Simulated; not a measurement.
Method: DFT PBE, scalar-relativistic, plane waves, PAW. All cells share a 420 eV cutoff and Γ-centred k meshes spaced about 0.3 Å⁻¹ or finer (0.25 for metals, 2π included). No spin polarisation.

Temperature and zero-point effects are left out.

Two forms of Sn4H were relaxed alike.

1.

Space group I4/mmm (No. 139). a = 4.488 Å, b = 4.488 Å, c = 12.248 Å, α = 90.00°, β = 90.00°, γ = 90.00°
```
atom  site  symmetry       x       y       z
  Sn    4d      -4m2  0.0000  0.5000  0.2500
  Sn    4c      mmm. 0.0000  0.5000  0.0000
   H    2a     4/mmm  0.0000  0.0000  0.0000
```

2.

Space group P-43m (No. 215). a = 4.917 Å, b = 4.917 Å, c = 4.917 Å, α = 90.00°, β = 90.00°, γ = 90.00°
| atom | site | symmetry | x | y | z |
| --- | --- | --- | --- | --- | --- |
| Sn | 4e | .3m | 0.7387 | 0.2613 | 0.7387 |
| H | 1a | -43m | 0.0000 | 0.0000 | 0.0000 |

Task: Which form is favoured at zero pressure, and by what margin per atom?

Result: Cell 1 is lower, by 6 meV/atom. Cell 1 has space group I4/mmm (No. 139), 24.7 Å³/atom and no gap on its mesh; cell 2 has space group P-43m (No. 215), 23.8 Å³/atom and no gap. Counting Sn atoms around H (those within 1.25 times the shortest such distance or 1.15 times the sum of covalent radii, 1.27 where that leaves under three), cell 1 and cell 2 both have H 4. The lower one is the more open, so pressure narrows the difference. Even the lower one lies +0.24 eV/atom against the reference forms of the elements (uncorrected), so neither is stable at this level. Both come from trial cells of a structure search, whose lowest cell (P-3m1, 31.8 Å³/atom) lies 152 meV/atom below the lower of the two.

The k mesh leaves some 4 meV/atom of noise in the energy of each metallic cell. With hydrogen, zero-point motion can shift such differences by 10 meV/atom or more. Cells relaxed within their symmetry can be saddle points. Some candidate types were left out of the draw beforehand, so a known form may be missing.

Time and hardware: 3 of the runs behind this (PBE cell relaxation; inputs of 5 to 10 atoms) needed 19 s to 6.5 min of wall time each, on one thread of Intel Xeon 6975P-C (Granite Rapids). Launch command: `dft run input.yaml --threads 1 --pin off --max-ram 2560MiB --backend cpu --events-out ev --progress --plain --runs-dir out`. The hosts were shared with other jobs. The program was a development build.
